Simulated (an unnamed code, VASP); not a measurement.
## Cross-check of SiC (honeycomb SiC 3 layers, AA') between VASP and the unnamed code

Aim: how closely do two programs agree when they are given the same cell, functional and k mesh? The cell is taken from a series of runs on this material, whose earlier steps may have relaxed, scaled, displaced or heated it; both programs get it as it stands.

Method: plane waves, with VASP 6.6.1 beside it; PBE with D3(BJ), in the unnamed code.

### 1. The starting structure

The cell holds 6 atoms: 3 C and 3 Si. Its edges and angles: a = 3.128 Å, b = 3.128 Å, c = 22.925 Å, α = 90.0°, β = 90.0°, γ = 120.0°. Vacuum lies along c.

Structure file:

```cif
data_structure
_symmetry_space_group_name_H-M 'P 1'
_symmetry_Int_Tables_number 1
_cell_length_a 3.1275
_cell_length_b 3.1275
_cell_length_c 22.9252
_cell_angle_alpha 90.000
_cell_angle_beta 90.000
_cell_angle_gamma 120.000
_cell_volume 194.20
loop_
_atom_site_label
_atom_site_type_symbol
_atom_site_fract_x
_atom_site_fract_y
_atom_site_fract_z
_atom_site_occupancy
C1 C 0.66667 0.33333 0.39258 1
C2 C 0.33333 0.66667 0.50000 1
C3 C 0.66667 0.33333 0.60742 1
Si4 Si 0.33333 0.66667 0.39803 1
Si5 Si 0.66667 0.33333 0.50000 1
Si6 Si 0.33333 0.66667 0.60197 1
```

### 2. The unnamed code: single point, PBE with D3(BJ)

The unnamed code runs on its default PAW (the set named soft_2) files.

A single point takes one fixed geometry, so differences don't come from the geometry; what else differs is listed under the comparison.

The input, input.yaml:

```yaml
crystal:
  lattice:
    - [3.1275160833, 0.0, 0.0]
    - [-1.5637580417, 2.7085083789, 0.0]
    - [0.0, 0.0, 22.9252167654]
  atoms:
    - { symbol: C, position: [0.6666666667, 0.3333333333, 0.3925808027] }
    - { symbol: Si, position: [0.3333333333, 0.6666666667, 0.3980279901] }
    - { symbol: C, position: [0.3333333333, 0.6666666667, 0.5] }
    - { symbol: Si, position: [0.6666666667, 0.3333333333, 0.5] }
    - { symbol: C, position: [0.6666666667, 0.3333333333, 0.6074191973] }
    - { symbol: Si, position: [0.3333333333, 0.6666666667, 0.6019720099] }
kpoints:
  mp_grid: { grid: [18, 18, 1] }
  band_path:
    path: [[0, 0, 0], [0.5, 0, 0], [0.33333333, 0.33333333, 0], [0, 0, 0]]
    npoints: 16
hamiltonian:
  xc: pbe
  dispersion: d3bj
scf:
  occupations: { method: fermi_dirac, width: 0.02585 }
  convergence: { dr2_threshold: 1.0e-10 }
efield:
  axis: 3
  dipole_correction: true
  ramp_position: 0.97
  ramp_width: 0.06
  amplitude: 0
output:
  dos: { projected: true, e_range: [-6, 5] }
  write_potential: true
  write_density: true
  volumetric_format: npy
  elf: true
```

On the command line:

```
dft run input.yaml --threads 2 --pin off --max-ram 3072MiB --backend cpu --events-out ev --progress --plain --runs-dir out
```

Numbers of over 12 decimals in the logs are rounded to 6 here.

Log:

```text
Engine: dft, aarch64-unknown-linux-gnu
Pseudopotentials: kind: paw
Pseudopotential: C, paw, valence charge 4, recommended cutoff 420 eV (normal), C.paw
Pseudopotential: Si, paw, valence charge 4, recommended cutoff 420 eV (normal), Si.paw
Functional definition: PBE
  parameter kappa = 0.804
  parameter beta = 0.066725
  exchange = pbe_x(kappa = kappa, mu = beta*pi^2/3)
  correlation = pbe_c(beta = beta)
Crystal: 6 atoms, lattice volume = 194.197 Å³
Basis set: ecut = 420 eV, 3785 PW (Γ)
Bands: 18, of which v1, the nominal top of the filled ones, is band 12 counted from 1 (11 counted from 0)
Symmetry: 6 space group operations
k-points: 37 of 324 (time reversal used)
Non-local potential: C, projectors of the file, l = 0: 2, l = 1: 2, l = 2: 1
Non-local potential: Si, projectors of the file, l = 0: 2, l = 1: 2, l = 2: 2
PAW form: soft (Blöchl's): semilocal exchange-correlation on the pseudo side does not see the compensation charge
PAW one-centre angular grid: C, 110 points (default); XC on 64 Gauss nodes
PAW one-centre angular grid: Si, 110 points (default); XC on 64 Gauss nodes
Initial density: superposition of atomic densities (neutral atoms: chi_scale 0, normalization atom), corrected by the library's trained network
Initial wavefunctions: pseudopotential atomic-orbital guess
Functional: x = pbe(κ = 0.804, μ = 0.219515), c = pbe(β = 0.066725)
SCF iter   1: F=—  HF=-2660.115503 eV  |F-HF|=—  |Δ(HF+E_count)|=         —  Δρ=2.93e-3  dr2=1.77e-2  ethr=1.77e-3  p=0.000 e·Å  D=6.67e-15 V/Å  ΔV_dip=-0.00 eV  dr2_dipole=8.27e-9  V_vac-E_F(+/−)=4.09/4.09 eV  ⟨swp⟩=10.9  Hψ=5596  notcnv=0
efield: sawtooth ramp at fractional position 0.9700 (set: `efield.ramp_position`, or a place that a band, a saddle search or an elastic batch's reference lends), width 0.0600; the density the first Hamiltonian is built on has a dipole p = 0.000 e·Å; the dipole correction subtracts the counter field D = 6.67e-15 V/Å, which shifts the + side's vacuum level by -0.00 eV against the − side's; the planar-averaged density in the ramp window peaks in size at 3.5e-6 e/Å³
preconditioner: auto → none  [insulator: Δε(μ)=2.059 eV  Ē_g=11.074 eV  σ=0.026 eV  W_gap=1.00  n_scr=14 (ndim 8)  ℏωp=13.1 eV  f_vac=0.611  D(μ)=0.00/eV (n_scr^D=0)  ε∞_Penn≈2.4]
SCF iter   2: F=—  HF=-2660.114135 eV  |F-HF|=—  |Δ(HF+E_count)|=   1.37e-3  Δρ=1.39e-3  dr2=6.57e-3  ethr=7.36e-5  p=0.000 e·Å  D=6.21e-5 V/Å  ΔV_dip=-0.00 eV  dr2_dipole=9.20e-8  V_vac-E_F(+/−)=4.32/4.32 eV  ⟨swp⟩=3.4  Hψ=1734  notcnv=0  defer=53
SCF iter   3: F=—  HF=-2660.113971 eV  |F-HF|=—  |Δ(HF+E_count)|=   1.64e-4  Δρ=8.37e-4  dr2=3.87e-3  ethr=2.74e-5  p=-0.000 e·Å  D=-9.32e-5 V/Å  ΔV_dip=0.00 eV  dr2_dipole=4.10e-7  V_vac-E_F(+/−)=4.19/4.19 eV  ⟨swp⟩=3.3  Hψ=1131  notcnv=0  defer=53
SCF iter   4: F=—  HF=-2660.113563 eV  |F-HF|=—  |Δ(HF+E_count)|=   4.08e-4  Δρ=4.48e-4  dr2=3.17e-4  ethr=1.61e-5  p=0.000 e·Å  D=1.26e-4 V/Å  ΔV_dip=-0.00 eV  dr2_dipole=9.40e-7  V_vac-E_F(+/−)=4.24/4.24 eV  ⟨swp⟩=2.4  Hψ=909  notcnv=0  defer=53
SCF iter   5: F=—  HF=-2660.113631 eV  |F-HF|=—  |Δ(HF+E_count)|=   6.83e-5  Δρ=1.66e-4  dr2=7.99e-5  ethr=1.32e-6  p=-0.001 e·Å  D=-5.40e-4 V/Å  ΔV_dip=0.01 eV  dr2_dipole=1.54e-5  V_vac-E_F(+/−)=4.27/4.25 eV  ⟨swp⟩=2.5  Hψ=1092  notcnv=0  defer=53
SCF iter   6: F=—  HF=-2660.113660 eV  |F-HF|=—  |Δ(HF+E_count)|=   2.88e-5  Δρ=8.48e-5  dr2=1.24e-4  ethr=3.33e-7  p=0.001 e·Å  D=9.39e-4 V/Å  ΔV_dip=-0.02 eV  dr2_dipole=4.65e-5  V_vac-E_F(+/−)=4.26/4.28 eV  ⟨swp⟩=2.8  Hψ=1019  notcnv=0  defer=53
SCF iter   7: F=—  HF=-2660.113654 eV  |F-HF|=—  |Δ(HF+E_count)|=   5.90e-6  Δρ=4.57e-5  dr2=2.81e-5  ethr=3.33e-7  p=0.000 e·Å  D=4.35e-4 V/Å  ΔV_dip=-0.01 eV  dr2_dipole=1.03e-5  V_vac-E_F(+/−)=4.26/4.27 eV  ⟨swp⟩=1.4  Hψ=635  notcnv=0  defer=53
SCF iter   8: F=—  HF=-2660.113650 eV  |F-HF|=—  |Δ(HF+E_count)|=   4.30e-6  Δρ=1.30e-5  dr2=1.63e-6  ethr=1.17e-7  p=0.000 e·Å  D=1.01e-4 V/Å  ΔV_dip=-0.00 eV  dr2_dipole=5.82e-7  V_vac-E_F(+/−)=4.27/4.27 eV  ⟨swp⟩=1.5  Hψ=631  notcnv=0  defer=53
SCF iter   9: F=—  HF=-2660.113618 eV  |F-HF|=—  |Δ(HF+E_count)|=   3.21e-5  Δρ=2.32e-6  dr2=1.25e-8  ethr=6.78e-9  p=0.000 e·Å  D=9.19e-6 V/Å  ΔV_dip=-0.00 eV  dr2_dipole=2.42e-9  V_vac-E_F(+/−)=4.27/4.27 eV  ⟨swp⟩=2.4  Hψ=1098  notcnv=0  defer=53
SCF iter  10: F=—  HF=-2660.113618 eV  |F-HF|=—  |Δ(HF+E_count)|=   1.12e-8  Δρ=7.04e-7  dr2=1.46e-9  ethr=5.21e-11  p=-0.000 e·Å  D=-5.57e-8 V/Å  ΔV_dip=0.00 eV  dr2_dipole=1.38e-10  V_vac-E_F(+/−)=4.27/4.27 eV  ⟨swp⟩=2.9  Hψ=1264  notcnv=0  defer=53
SCF iter  11: F=—  HF=-2660.113618 eV  |F-HF|=—  |Δ(HF+E_count)|=  1.18e-10  Δρ=1.86e-7  dr2=1.34e-10  ethr=6.09e-12  p=0.000 e·Å  D=1.09e-6 V/Å  ΔV_dip=-0.00 eV  dr2_dipole=3.31e-11  V_vac-E_F(+/−)=4.27/4.27 eV  ⟨swp⟩=2.3  Hψ=1052  notcnv=0  defer=53
SCF iter  12: F=-2660.113618 eV  HF=-2660.113618 eV  |F-HF|=6.37e-12  |Δ(HF+E_count)|=  2.73e-11  Δρ=7.51e-8  dr2=1.42e-11  ethr=1.00e-12  p=-0.000 e·Å  D=-4.16e-7 V/Å  ΔV_dip=0.00 eV  dr2_dipole=3.80e-13  V_vac-E_F(+/−)=4.27/4.27 eV  ⟨swp⟩=10.5  Hψ=2329  notcnv=0
SCF 1 converged in 12 iterations: F = -2660.113618 eV  dr2 = 1.42e-11
  greatest PAW one-centre occupation: 0.656 electrons in one spin orbital (limit 2), on the C atom at site 2 (counted from 0), in its partial waves of l = 0
NSCF: frozen V_eff on 49 k-points
efield: sawtooth ramp at fractional position 0.9700 (kept from the solve that this one continues, or follows in the run), width 0.0600; the density the first Hamiltonian is built on has a dipole p = -0.000 e·Å; the dipole correction subtracts the counter field D = -4.16e-7 V/Å, which shifts the + side's vacuum level by +0.00 eV against the − side's; the planar-averaged density in the ramp window peaks in size at 7.8e-8 e/Å³
WARN: The output density's exchange-correlation potential varies sharply where the density is thin. Do not read a vacuum level from v_tot or v_xc, or from such a field of the output density. On a cell that repeats whose density bears no net charge and no dipole along the vacuum's axis use v_es (v_loc + v_h of the components); under efield.dipole_correction with no amplitude use v_es + v_field, which holds any externa [...]
SCF converged after 12 iterations
Free energy (F): -2660.113618 eV
Harris-Foulkes:  -2660.113618 eV  (|F-HF|=6.37e-12)
Internal energy: -2660.113618 eV  (E = F + TS)
E sigma→0 (E₀):  -2660.113618 eV
Fermi energy:    0.639664 eV
Dipole field:    D = 0.000000 V/Å  (p = 0.000000 e·Å, saw-weighted, corrected)
Work function:   Φ+ = 4.2709 eV   Φ− = 4.2709 eV
Levels:          The Fermi level and band energies are counted from a zero that moves with the ramp; work functions are not
--- Per-component energies (eV) ---
  E_band       = -160.935461
  E_kinetic    = 403.941899
  E_local      = -11669.055997  (includes V_loc(G=0)·N_el)
  E_nonlocal   = 155.539431
  E_hartree    = 5650.661987
  E_xc         = -314.575633
  E_vxc        = -325.379909  (∫ρ·V_xc dr)
  E_paw        = -1835.901973  (= ΣΔE_a)
  E_vpaw       = -27.304949  (= ΣTr[D̂ρ^β])
  E_aug_tail   = 0.000040  (compensation charges beyond the density's cutoff)
  E_efield     = 0.000000  (sawtooth field / dipole correction)
  E_vefield    = 0.000000  (∫n·V_field dr)
  E_ewald      = 4950.672826
  E_disp       = -1.396199  (pairwise vdW)
  E_smearing   = -0.000000  (= −TS)
  E_closure    = 0.000000  (closes the sum)
  Σ components = -2660.113618   (vs F -2660.113618, Δ=0.00e0)
--- Band table (eV; the first three rows and the last of 37) ---
  k-point 0: bands = [... 8 lower, -2.0619, -1.8025, -1.8025, -0.9027, 3.1481, 3.7187, 4.2983, 4.9379, ... 2 higher]
  k-point 1: bands = [... 8 lower, -2.1266, -2.0053, -1.8469, -0.8163, 3.3289, 3.7909, 4.3224, 5.0042, ... 2 higher]
  k-point 2: bands = [... 8 lower, -2.5505, -2.3032, -1.9743, -0.6631, 3.5698, 3.9822, 4.3454, 4.8951, ... 2 higher]
  k-point 36: bands = [... 8 lower, -5.5748, -3.1283, -2.4419, -0.6155, 2.6628, 3.7166, 4.7353, 4.9967, ... 2 higher]
```

The job ended after 24 s (2 threads of Arm Neoverse N1, shared host; peak memory 0.45 GiB).

Reading the cycles: dr2 is the Hartree energy of the density residual (eV), the measure of convergence; HF is the Harris–Foulkes estimate of the energy, which meets the free energy F at convergence.

### 3. VASP: single point, PBE with D3(BJ)

The same cell, functional, mesh and smearing now go to VASP, with its own data sets.

Lines of VASP's logs that name or quote its potential files are left out.

The input, INCAR:

```
SYSTEM = SiC
PREC = Accurate
ENCUT = 520
EDIFF = 1E-06
NELM = 120
ISMEAR = -1
SIGMA = 0.02585
LREAL = .FALSE.
ALGO = Normal
GGA = PE
IVDW = 12
NBANDS = 18
LORBIT = 11
LWAVE = .FALSE.
LCHARG = .FALSE.
ISIF = 2
LDIPOL = .TRUE.
IDIPOL = 3
DIPOL = 0.5 0.5 0.5
LVHAR = .TRUE.
LASPH = .TRUE.
GGA_COMPAT = .FALSE.
EFERMI = MIDGAP
NELMDL = -8
KPAR = 2
```

The input, POSCAR:

```
SiC
1.0
    3.1275160833      0.0000000000      0.0000000000
   -1.5637580417      2.7085083789      0.0000000000
    0.0000000000      0.0000000000     22.9252167654
C Si
3 3
Direct
    0.6666666667      0.3333333333      0.3925808027
    0.3333333334      0.6666666666      0.5000000000
    0.6666666667      0.3333333333      0.6074191973
    0.3333333334      0.6666666666      0.3980279901
    0.6666666667      0.3333333333      0.5000000000
    0.3333333334      0.6666666666      0.6019720099
```

The input, KPOINTS:

```
Automatic mesh
0
Gamma
18 18 1
0 0 0
```

Potentials, in the order of the species: C and Si (PBE family, release 64).

On the command line:

```
mpirun -np 2 vasp_std
```

Log:

```text
[banner, memory and clock lines left out]
running    2 mpi-ranks, on    1 nodes
 distrk:  each k-point on    1 cores,    2 groups
 distr:  one band on    1 cores,    1 groups

 POSCAR found type information on POSCAR C Si
 POSCAR found :  2 types and       6 ions
 LDA part: xc-table for (Slater+PW92), standard interpolation
 POSCAR, INCAR and KPOINTS ok, starting setup
 FFT: planning ... GRIDC
 FFT: planning ... GRID_SOFT
 FFT: planning ... GRID
 WAVECAR not read
 entering main loop
       N       E                     dE             d eps       ncg     rms          rms(c)
DAV:   1     0.155874707267E+03    0.15587E+03   -0.94131E+03  1332   0.103E+03
DAV:   2    -0.282698541900E+02   -0.18414E+03   -0.17762E+03  1900   0.215E+02
DAV:   3    -0.483551424984E+02   -0.20085E+02   -0.19961E+02  1610   0.762E+01
DAV:   4    -0.491055649288E+02   -0.75042E+00   -0.74890E+00  1990   0.174E+01
DAV:   5    -0.491272995987E+02   -0.21735E-01   -0.21727E-01  1994   0.265E+00
DAV:   6    -0.491282467301E+02   -0.94713E-03   -0.94707E-03  2182   0.478E-01
DAV:   7    -0.491282753543E+02   -0.28624E-04   -0.28624E-04  2076   0.663E-02
DAV:   8    -0.491282762202E+02   -0.86583E-06   -0.86581E-06  2006   0.924E-03    0.161E+01
DAV:   9    -0.426791104566E+02    0.64492E+01   -0.22233E+01  1494   0.229E+01    0.679E+00
DAV:  10    -0.424839927386E+02    0.19512E+00   -0.16574E+00  1908   0.691E+00    0.298E+00
DAV:  11    -0.424291458280E+02    0.54847E-01   -0.11023E-01  2026   0.200E+00    0.956E-01
DAV:  12    -0.424154638960E+02    0.13682E-01   -0.20621E-02  1858   0.897E-01    0.186E-01
DAV:  13    -0.424138051369E+02    0.16588E-02   -0.31262E-03  1956   0.320E-01    0.119E-01
DAV:  14    -0.424120551557E+02    0.17500E-02   -0.27970E-03  1834   0.247E-01    0.513E-02
[...]
DAV:  19    -0.424139122085E+02   -0.17751E-03   -0.70651E-06  1688   0.130E-02    0.535E-03
DAV:  20    -0.424139687656E+02   -0.56557E-04   -0.29383E-06  1370   0.750E-03    0.249E-03
DAV:  21    -0.424139826523E+02   -0.13887E-04   -0.28417E-06  1466   0.471E-03    0.117E-03
DAV:  22    -0.424139972161E+02   -0.14564E-04   -0.98273E-07  1292   0.323E-03    0.637E-04
DAV:  23    -0.424140129167E+02   -0.15701E-04   -0.16042E-06  1376   0.264E-03    0.548E-04
DAV:  24    -0.424140175103E+02   -0.45936E-05   -0.15978E-07  1402   0.152E-03    0.341E-04
DAV:  25    -0.424140198828E+02   -0.23725E-05   -0.67517E-08  1216   0.108E-03    0.147E-04
DAV:  26    -0.424140203021E+02   -0.41927E-06   -0.11092E-08  1110   0.518E-04
   1 F= -.43810102E+02 E0= -.43810102E+02  d E =-.602376E-18
```

OUTCAR, selected parts (step 3):

```text
ion  position               nearest neighbor table
   1  0.667  0.333  0.393-   4 1.81   4 1.81   4 1.81   5 2.46
   2  0.333  0.667  0.500-   5 1.81   5 1.81   5 1.81   6 2.34   4 2.34
   3  0.667  0.333  0.607-   6 1.81   6 1.81   6 1.81   5 2.46
   4  0.333  0.667  0.398-   1 1.81   1 1.81   1 1.81   2 2.34   5 2.95   5 2.95   5 2.95
   5  0.667  0.333  0.500-   2 1.81   2 1.81   2 1.81   3 2.46   1 2.46   6 2.95   4 2.95   4 2.95
                             6 2.95   4 2.95   6 2.95
   6  0.333  0.667  0.602-   3 1.81   3 1.81   3 1.81   2 2.34   5 2.95   5 2.95   5 2.95

  LATTYP: Found a hexagonal cell.
 ALAT       =     3.1275160833
 C/A-ratio  =     7.3301675051

 Subroutine GETGRP returns: Found 12 space group operations
 (whereof 12 operations were pure point group operations)

The static configuration has the point symmetry D_3h.

 Found     37 irreducible k-points:

   k-points           NKPTS =     37   k-points in BZ     NKDIM =     37   number of bands    NBANDS=     18

   dimension x,y,z NGX =    24 NGY =   24 NGZ =  180
   dimension x,y,z NGXF=    48 NGYF=   48 NGZF=  360

   ENCUT  =  520.0 eV  38.22 Ry    6.18 a.u.   5.82  5.82 42.63*2*pi/ulx,y,z

   NELECT =      24.0000    total number of electrons

 k-points in reciprocal lattice and weights: Automatic mesh
   0.00000000  0.00000000  0.00000000       0.003
   0.05555556 -0.00000000  0.00000000       0.019
   0.11111111 -0.00000000  0.00000000       0.019
   0.16666667  0.00000000  0.00000000       0.019
   0.22222222  0.00000000  0.00000000       0.019
   0.27777778  0.00000000  0.00000000       0.019
   0.33333333  0.00000000  0.00000000       0.019
   0.38888889 -0.00000000  0.00000000       0.019
   0.44444444  0.00000000  0.00000000       0.019
[...]
0.33333333  0.27777778  0.00000000       0.037
   0.33333333  0.33333333  0.00000000       0.006

 dipolmoment           0.000000      0.000000      0.000000 electrons x Angstroem

 average (electrostatic) potential at core
       1 -54.0892       2 -54.6668       3 -54.0892       4 -90.0127       5 -90.6551
       6 -90.0127

 E-fermi :   0.1911

 k-point     1 :       0.0000    0.0000    0.0000
  band No.  band energies     occupation
    ...
      8      -2.5002      2.00000
      9      -2.5002      2.00000
     10      -2.2397      2.00000
     11      -2.2397      2.00000
     12      -1.3382      2.00000
     13       2.7141      0.00000
     14       3.2847      0.00000
     15       3.8638      0.00000
     16       4.5273      0.00000
     17       4.7775      0.00000
    ...

 k-point     2 :       0.0556   -0.0000    0.0000
  band No.  band energies     occupation
    ...
      8      -2.7835      2.00000
      9      -2.5647      2.00000
     10      -2.4423      2.00000
     11      -2.2840      2.00000
     12      -1.2520      2.00000
     13       2.8946      0.00000
     14       3.3565      0.00000
     15       3.8873      0.00000
     16       4.5888      0.00000
     17       4.6325      0.00000
    ...

 k-point     3 :       0.1111   -0.0000    0.0000
  band No.  band energies     occupation
    ...
      8      -3.4674      2.00000
      9      -2.9865      2.00000
     10      -2.7409      2.00000
     11      -2.4109      2.00000
     12      -1.0987      2.00000
     13       3.1342      0.00000
     14       3.5471      0.00000
     15       3.9080      0.00000
     16       4.4587      0.00000
     17       4.8092      0.00000
    ...

 Edisp (eV)   -1.39608

  Total      -0.06149    -0.06149    -0.00522     0.00000    -0.00000     0.00000
  in kB      -0.50733    -0.50733    -0.04304     0.00000    -0.00000     0.00000
  external pressure =       -0.35 kB  Pullay stress =        0.00 kB

  energy-cutoff  :      520.00
  volume of cell :      194.20
      direct lattice vectors                 reciprocal lattice vectors
     3.127516083  0.000000000  0.000000000     0.319742560  0.184603453  0.000000000
    -1.563758042  2.708508379  0.000000000     0.000000000  0.369206907  0.000000000
     0.000000000  0.000000000 22.925216765     0.000000000  0.000000000  0.043620089

 POSITION                                       TOTAL-FORCE (eV/Angst)
 -----------------------------------------------------------------------------------
      1.56376      0.90284      9.00000         0.000000      0.000000     -0.002001
      0.00000      1.80567     11.46261        -0.000000      0.000000      0.000000
      1.56376      0.90284     13.92522        -0.000000      0.000000      0.002001
      0.00000      1.80567      9.12488         0.000000      0.000000     -0.001977
      1.56376      0.90284     11.46261         0.000000      0.000000      0.000000
      0.00000      1.80567     13.80034         0.000000     -0.000000      0.001977
 -----------------------------------------------------------------------------------
    total drift:                               -0.000000      0.000000      0.000000

  FREE ENERGIE OF THE ION-ELECTRON SYSTEM (eV)
  ---------------------------------------------------
  free  energy   TOTEN  =       -43.8101016749 eV

  energy  without entropy=      -43.8101016749  energy(sigma->0) =      -43.81010167

 vacuum level on the upper side and lower side of the slab         4.472         4.472

 total charge
# of ion       s       p       d       tot
------------------------------------------
    1        0.847   1.687   0.000   2.534
    2        0.854   1.731   0.000   2.585
    3        0.847   1.687   0.000   2.534
    4        0.721   0.936   0.000   1.657
    5        0.707   0.931   0.000   1.638
    6        0.721   0.936   0.000   1.657
--------------------------------------------------
tot          4.697   7.909   0.000  12.605

[... 3 further parts left out ...]
```

### 4. Comparison

Known differences besides the potentials themselves: the cutoff is 420 eV in the unnamed code and 520 eV in VASP. Total energies have different zeros and are not compared.

The two programs side by side:

```
              quantity  unnamed  VASP  difference
gap on the k mesh (eV)   2.021  2.016      +0.005
```

A gap on the mesh is an upper bound, since the band edges may lie between its points. Where the cell holds vacuum, a pressure given here is an average over it and none of the material.

### 5. What came out

```
difference in gap on the k mesh (single point, PBE with D3(BJ)) : 0.0054 eV
```

What this shows: The difference in gap on the k mesh is 0.0054 eV (single point, PBE with D3(BJ)), within the 0.08 eV picked in this series as the mark of a large difference. Such differences can come from data sets, numerical settings and the points named under the comparisons, not from the functional's error against experiment.

[Lines on the potential files, build, host, timing and source positions are cut from VASP's logs without a mark.]

[Logs are printed without paths, hosts, clocks, repeated set-up lines and the standing remarks that a program may print on its own settings, such as how far it seeks lower states.]

[Hosts, paths, dates, database ids (printed as entryN), source tags and the programs' standing remarks are cut or masked in the printed files.]

[VASP runs that did not converge can be left out without a line of their own.]
